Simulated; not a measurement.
Two free-standing sheets computed with an electronic-structure code: CsCl (honeycomb monolayer, relaxed with r2SCAN, a = 5.708 Å); SrTe (honeycomb monolayer, relaxed with r2SCAN, a = 5.434 Å). Levels count from the vacuum; they are Kohn-Sham or hybrid levels of free sheets, without interface dipoles, strain from stacking or quasiparticle shifts. All cells are non-magnetic, without nuclear motion, and some may be hypothetical.

| level | CsCl valence top (eV) | CsCl conduction bottom (eV) | SrTe valence top (eV) | SrTe conduction bottom (eV) |
| --- | --- | --- | --- | --- |
| PBE | -5.61 | -1.25 | -4.81 | -2.18 |
| r2SCAN | -5.88 | -0.72 | -5.02 | -1.80 |
| HSE06 | -6.49 | -1.02 | -5.30 | -1.92 |
| HSE06+SOC | -6.46 | -1.02 | -5.17 | -1.92 |
| PBE0 | -6.89 | -0.72 | -5.68 | -1.60 |

(1) Work out the band offsets of the pair with HSE06+SOC.

(2) Which type of alignment is that, and where do carriers collect?

(3) What is the lattice mismatch?

(4) Do the edges of CsCl straddle the water redox levels at pH 0, −4.44 and −5.67 eV?

Results:

(1) Valence offset: -5.17 − (-6.46) = 1.29 eV, with SrTe on top. Conduction offset: |-1.02 − (-1.92)| = 0.90 eV, with SrTe lower.

(2) Type I: both edges of SrTe lie inside the gap of CsCl, so electrons and holes collect in SrTe. All levels in the table give this type.

(3) (5.434 − 5.708)/5.708 = -4.8 %, so a stack forms a moiré pattern or strains both layers.

(4) The conduction bottom, -1.02 eV, lies 3.42 eV above H⁺/H₂, and the valence top, -6.46 eV, 0.79 eV below O₂/H₂O: yes, before overpotentials and solvation.

Only the levels marked +SOC include spin-orbit coupling.

Time and hardware: 14 timed runs behind this (inputs of 2 atoms) needed 4.4 s to 2 min of wall time each (median 24 s), on 2 threads of AMD EPYC 7R13 (Zen 3), plus one NVIDIA H100 GPU for 10 of the runs. For example: r2SCAN relaxation (2 runs), 4.4 to 12 s each on one NVIDIA H100 GPU, with 2 threads; PBE0 single point (2 runs), 39 to 77 s each on one NVIDIA H100 GPU, with 2 threads. This isn't a like-for-like benchmark. The hosts were shared, so the times are rough. The program was a development build.
